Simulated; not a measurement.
# Ce2O2S-type Gd2SO2

Computed with an electronic-structure code (plane waves, PAW, 420 eV cutoff): PBE, scalar-relativistic, collinear spin, Γ-centred 8×4×4 mesh, 0.05 eV Gaussian smearing. The datasets are the program's generated set soft_2.

```xyz
10
Lattice="3.8679 0.0000 0.0000 -3.8679 6.6953 -0.0002 0.0000 -0.0002 6.6896" Properties=species:S:1:pos:R:3 pbc="T T T"
Gd    0.0000    2.2327    1.8812
Gd    1.9340    1.1147    4.8083
O     0.0000    2.2309    4.2100
O     1.9340    1.1165    2.4796
S     0.0000    6.6953   -0.0002
Gd   -1.9340    5.5804    1.8811
Gd    0.0000    4.4624    4.8082
O    -1.9340    5.5786    4.2099
O     0.0000    4.4642    2.4795
S     1.9340    3.3477   -0.0001
```

The start was a prototype's sites filled with these elements; the Crystallography Open Database holds the compound in this structure.

Magnetic state: antiferromagnetic, site spin moments Gd 6.79, -6.79 μB.

Cell and atoms are those of this level's equilibrium.

The cell has space group P-3m1 (read at 0.01 Å). In it the stress is 0.01, -0.01, 0.00, -0.01, 0.00, 0.00 GPa and the largest force component 0.002 eV/Å. Each change below starts from this cell, without further relaxation. Stress is in GPa, positive in compression, in the order xx, yy, zz, yz, xz, xy; energies are counted from the cell above.

Task: What happens when atom 9 (O) is moved by 0.12 Å along y?

Result: The energy changes by 61.7 meV per cell, and the force on it along the shift is -0.989 eV/Å (−F/u = 8.24 eV/Å²). Stress: 0.75, -0.40, 0.07, -0.05, 0.00, 0.00. The gap on the mesh goes from 2.38 eV to 2.29 eV.
```
atom  Fx (eV/Å)      Fy      Fz
 Gd1      0.000   0.096   0.008
 Gd2      0.000  -0.151   0.039
  O3      0.000   0.172  -0.174
  O4      0.000   0.195  -0.021
  S5      0.000   0.132  -0.098
 Gd6      0.000   0.331  -0.081
 Gd7      0.000   0.246  -0.039
  O8      0.000   0.000   0.192
  O9      0.000  -0.989   0.083
 S10      0.000  -0.032   0.092
```
In a harmonic crystal the energy would rise by −½F·u = ½ × 8.24 × 0.12² eV = 59.3 meV, close to the run's value; the rest is anharmonic or numerical.

Task: What happens when atom 2 (Gd) is moved by 0.20 Å along x?

Result: The energy changes by 151.7 meV per cell, and the force on it along the shift is -1.571 eV/Å (−F/u = 7.85 eV/Å²). Stress: 0.72, 0.54, 0.40, -0.30, -0.61, 0.50. The gap on the mesh goes from 2.38 eV to 2.34 eV.
```
atom  Fx (eV/Å)      Fy      Fz
 Gd1      0.097   0.008  -0.062
 Gd2     -1.571  -0.212   0.168
  O3      0.787   0.282  -0.159
  O4      0.165   0.005  -0.018
  S5      0.219  -0.064   0.092
 Gd6     -0.016   0.017   0.021
 Gd7      0.114   0.056  -0.005
  O8      0.172  -0.046  -0.015
  O9     -0.001  -0.020   0.001
 S10      0.035  -0.026  -0.023
```
In a harmonic crystal the energy would rise by −½F·u = ½ × 7.85 × 0.20² eV = 157.1 meV, close to the run's value; the rest is anharmonic or numerical.

Task: A single strain component, atoms carried along, gave the stress 0.11, 0.09, 0.05, -0.04, -0.06, -1.91. Which component, and about how large?

Result: An engineering strain of 3 % in xy; the energy changes by 31.2 meV per cell.

Task: What stress follows from an engineering strain of -2 % in yz, atoms carried along?

Result: 0.06, -0.01, 0.06, 1.51, 0.00, 0.00 GPa; the energy changes by 16.3 meV per cell.
| atom | Fx (eV/Å) | Fy | Fz |
| --- | --- | --- | --- |
| Gd1 | 0.000 | -0.062 | 0.002 |
| Gd2 | 0.000 | 0.062 | -0.002 |
| O3 | 0.000 | -0.011 | -0.001 |
| O4 | 0.000 | 0.011 | 0.001 |
| S5 | 0.000 | 0.000 | 0.000 |
| Gd6 | 0.000 | -0.062 | 0.002 |
| Gd7 | 0.000 | 0.062 | -0.002 |
| O8 | 0.000 | -0.011 | -0.001 |
| O9 | 0.000 | 0.011 | 0.001 |
| S10 | 0.000 | 0.000 | 0.000 |
The change of the stress over the strain gives a clamped-atom stiffness of about 76 GPa for this component.
In a harmonic crystal the energy would rise by V(½Cε² − σ₀ε), with σ₀ the stress of the unstrained cell, = 16.2 meV, which matches.

Task: All atoms and the cell are disturbed at random:
```xyz
10
Lattice="3.8977 -0.0231 0.0164 -3.9377 6.6646 -0.0215 0.0284 -0.0050 6.5583" Properties=species:S:1:pos:R:3 pbc="T T T"
Gd   -0.0270    2.1900    1.9058
Gd    1.9271    1.0957    4.7326
O     0.0132    2.2205    4.1058
O     1.9044    1.0618    2.4318
S     0.0438    6.6595    0.0161
Gd   -1.9707    5.5488    1.8141
Gd    0.0035    4.4106    4.7185
O    -1.9848    5.5644    4.1376
O    -0.0187    4.4428    2.3785
S     1.9514    3.3021   -0.0272
```
Give the energy change, the stress and the forces.

Result: 170.0 meV per cell; stress 0.88, 3.38, 4.62, 0.09, -0.60, 0.55 GPa.
| atom | Fx (eV/Å) | Fy | Fz |
| --- | --- | --- | --- |
| Gd1 | 0.064 | 0.216 | -1.131 |
| Gd2 | 0.273 | -0.141 | 0.194 |
| O3 | -0.160 | -0.182 | 0.426 |
| O4 | 0.264 | 0.391 | 0.169 |
| S5 | -0.484 | -0.053 | -0.177 |
| Gd6 | 0.066 | -0.226 | -0.043 |
| Gd7 | -0.130 | 0.443 | 0.030 |
| O8 | 0.266 | -0.304 | -0.098 |
| O9 | -0.037 | -0.120 | 0.402 |
| S10 | -0.122 | -0.024 | 0.228 |

Semilocal functionals without a U place occupied f levels too high and empty ones too low, so gaps that touch them come out too small. For elements this heavy, spin–orbit coupling would shift levels and gaps; it isn't included here. The run wasn't fully tested for a lower electronic state. Site moments are of spin, integrated over atomic spheres.

Cost: 6 timed runs behind this (inputs of 10 atoms) took 32 s to 2.5 min of wall time each (median 88 s), on 4 threads of Arm Neoverse V1. Launch command: `dft run input.yaml --threads 4 --pin off --max-ram 8192MiB --backend cpu --events-out ev --progress --plain --runs-dir out`. The hosts were shared with other jobs. The program was a development build.
